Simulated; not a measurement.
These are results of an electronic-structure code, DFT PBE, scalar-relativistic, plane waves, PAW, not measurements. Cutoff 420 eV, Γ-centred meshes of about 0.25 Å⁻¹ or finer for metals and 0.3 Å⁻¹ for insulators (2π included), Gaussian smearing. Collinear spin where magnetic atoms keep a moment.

All energies are static (0 K, no zero-point motion).

Two forms of VGa₂N₂ were relaxed alike.

A. (ferromagnetic moments up to 0.7 μB)

```
CELL_PARAMETERS angstrom
2.92946 0.00000 0.00000
-1.46473 2.53698 0.00000
0.00000 0.00000 8.41290
ATOMIC_POSITIONS crystal
V 0.00000 0.00000 0.00000
Ga 0.33333 0.66667 0.68208
Ga 0.66667 0.33333 0.31792
N 0.33333 0.66667 0.13899
N 0.66667 0.33333 0.86101
```

B. (ferromagnetic moments up to 0.6 μB)

```
CELL_PARAMETERS angstrom
1.48761 0.85887 7.33440
-1.48761 0.85887 7.33440
0.00000 -1.71775 7.33440
ATOMIC_POSITIONS crystal
V 0.00000 0.00000 0.00000
Ga 0.21842 0.21842 0.21842
Ga 0.78158 0.78158 0.78158
N 0.39014 0.39014 0.39014
N 0.60986 0.60986 0.60986
```

Problem. Which is lower in energy, and by how much?

Solution. A is lower, by 29 meV/atom. A has space group P-3m1 (No. 164), 12.5 Å³/atom and no gap on its mesh; B has space group R-3m (No. 166), 11.2 Å³/atom and no gap. In A, V is surrounded by 6 N at 2.06 Å; around Ga lie 3 N at 2.26 Å; N is surrounded by 3 V at 2.06 Å and 3 Ga at 2.26 Å. In B, around V lie 6 N at 2.12 Å; around Ga lie 3 N at 2.14 Å; N is surrounded by 3 V at 2.12 Å and 3 Ga at 2.14 Å. Both come from trial cells of a structure search.

For metals, differences of a few meV/atom aren't resolved. Weakly bound directions are ill-defined at this level, which has no dispersion term (P-3m1), and this can change margins and order among such cells. Another magnetic order may lie lower. A has imaginary phonons (to 48i cm⁻¹ on its k mesh, which matters in a metal), so it may be a saddle point. Other cells relaxed within their symmetry can be saddle points.

Wall times, where recorded: PBE cell relaxation (2 runs, 5 atoms), 80 s to 3.9 min each on one thread; PBE phonon run, 6.8 min on 3 threads. They ran on Intel Xeon 6975P-C (Granite Rapids). Launch command of the longest: `dft run input.yaml --threads 3 --pin off --max-ram 7680MiB --backend cpu --events-out ev --progress --plain --runs-dir out`. Each time covers all that its run computed. The hosts were shared, and the program was a development build.
